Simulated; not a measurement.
Theory: DFT PBE, scalar-relativistic, plane waves, PAW. All cells share a 420 eV cutoff and Γ-centred k meshes spaced at most about 0.3 Å⁻¹ (about 0.25 or finer for metals, 2π included). No spin polarisation.

Each guess is relaxed in cell and atoms at zero pressure, on a coarse mesh first where it starts far from rest and then on a converged one. The steps can't lower the symmetry of the start, but it can rise. Energies are static (0 K, no zero-point motion).

Two unrelaxed guesses for CdHg2S3:

A.

```
CELL_PARAMETERS angstrom
3.70285 -2.13784 0.00000
3.70285 2.13784 0.00000
0.00000 0.00000 9.40461
ATOMIC_POSITIONS crystal
Cd 0.24155 0.75845 0.00000
Hg 0.00000 0.24155 0.66667
Hg 0.75845 0.00000 0.33333
S 0.00000 0.54349 0.16667
S 0.54349 0.45651 0.50000
S 0.45651 0.00000 0.83333
```

B.

```
CELL_PARAMETERS angstrom
4.12501 0.00000 0.00000
-2.06251 3.57237 0.00000
0.00000 0.00000 10.10418
ATOMIC_POSITIONS crystal
Cd 0.33333 0.66667 0.33333
Hg 0.00000 0.00000 0.00000
Hg 0.66667 0.33333 0.66667
S 0.00000 0.00000 0.75000
S 0.66667 0.33333 0.41667
S 0.33333 0.66667 0.08333
```

Problem. Do they relax into the same structure? If not, which is lower?

Solution. No. B ends lower, by 26 meV/atom. A: C2 at 24.8 Å³/atom → C2 at 26.4 Å³/atom; B: P3m1 at 24.8 Å³/atom → P3m1 at 26.6 Å³/atom. Counting S atoms around Cd and Hg (those within 1.25 times the shortest such distance or 1.15 times the sum of covalent radii), the end of A has Cd 4, Hg 2 and the end of B has Cd 4, Hg 4. End of A. Conventional cell: a = 7.010 Å, b = 4.649 Å, c = 9.789 Å, β = 96.1°. Cd has 4 S at 2.56–2.64 Å; around Hg lie 2 S at 2.37–2.38 Å; S on a site of symmetry 1 has 1 Hg at 2.37 Å and 2 Cd at 2.56–2.64 Å; 1 more site not described. End of B. Conventional cell: a = 4.224 Å, c = 10.327 Å. Cd has 4 S at 2.57 Å; around Hg on its first site lie 4 S at 2.59 Å; S on its first site has 4 Hg at 2.59 Å; 3 more sites not described.

Ends held by symmetry can be saddle points. The k mesh leaves some 4 meV/atom of noise in the energy of each metallic cell. Spin–orbit coupling, which can matter for Hg, is left out.
